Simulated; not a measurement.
# LuSb (NiAs-type structure): a workflow

Method: PBE, scalar-relativistic; no spin polarisation; PAW, 420 eV, 8×8×6 k-mesh, Gaussian smearing of 0.05 eV. The datasets are the program's generated set soft_2.

This is a trial structure: such lanthanide and actinide compounds mostly take the rock-salt structure.

The start:

```yaml
crystal:
  lattice:
    - [4.53921, 0.00000, 0.00000]
    - [-2.26961, 3.93107, 0.00000]
    - [0.00000, 0.00000, 6.32655]
  atoms:
    - { symbol: Lu, position: [0.00000, 0.00000, 0.00000] }
    - { symbol: Lu, position: [0.00000, 0.00000, 0.50000] }
    - { symbol: Sb, position: [0.33333, 0.66667, 0.25000] }
    - { symbol: Sb, position: [0.66667, 0.33333, 0.75000] }
```

The steps in volume:

```tsv
run	level	k-mesh	kind	V (Å³/atom)	P (GPa)	E − E(final) (meV/atom)	gap on the mesh (eV)
1	PBE	8×8×6	cell and atoms relaxed	29.00	0.0	0.0	metal
```

The cell is relaxed to zero pressure at this level.

The final structure (symmetry read at 0.01 Å). The structure is hexagonal, space group P6_3/mmc (No. 194). Conventional cell: a = 4.300 Å, b = 4.300 Å, c = 7.245 Å, α = 90.00°, β = 90.00°, γ = 120.00°. Lu (site symmetry -3m) is surrounded by 6 Sb at 3.07 Å. Sb (site symmetry -6m2) has 6 Lu at 3.07 Å as nearest neighbours. (Neighbours are counted to 15 % beyond the shortest distance.)

At the final geometry the gap, band path included, is zero (metallic). The equation of state gives B0 = 60 GPa and B0′ = 3.6. Against the elements' standard states, run alike and uncorrected, the formation energy is -0.97 eV/atom. The runs in the table took roughly 2.7 core-minutes.

**What lies behind the numbers.**

Formal charges Lu³⁺, Sb³⁻ balance and leave closed shells on every ion, yet the run finds no gap: the anions' valence bands overlap the cations' empty bands by 1.1 eV on the mesh. A better functional would shrink the overlap, but with one this large it would likely leave a semimetal or metal.

Bader charges against formal ones: Lu +1.56 (+3), Sb −1.56 (−3). The cations give up 52 % of the formal charge; Bader charges stay under formal ones because the anions' density reaches into the cations' basins, the more so the higher the formal charge and the softer the anion.

Spin–orbit coupling, which matters for such heavy elements, is left out.

Hardware used for the timed run behind this: 2 threads of Arm Neoverse V2. The host was shared, and the program was a development build.
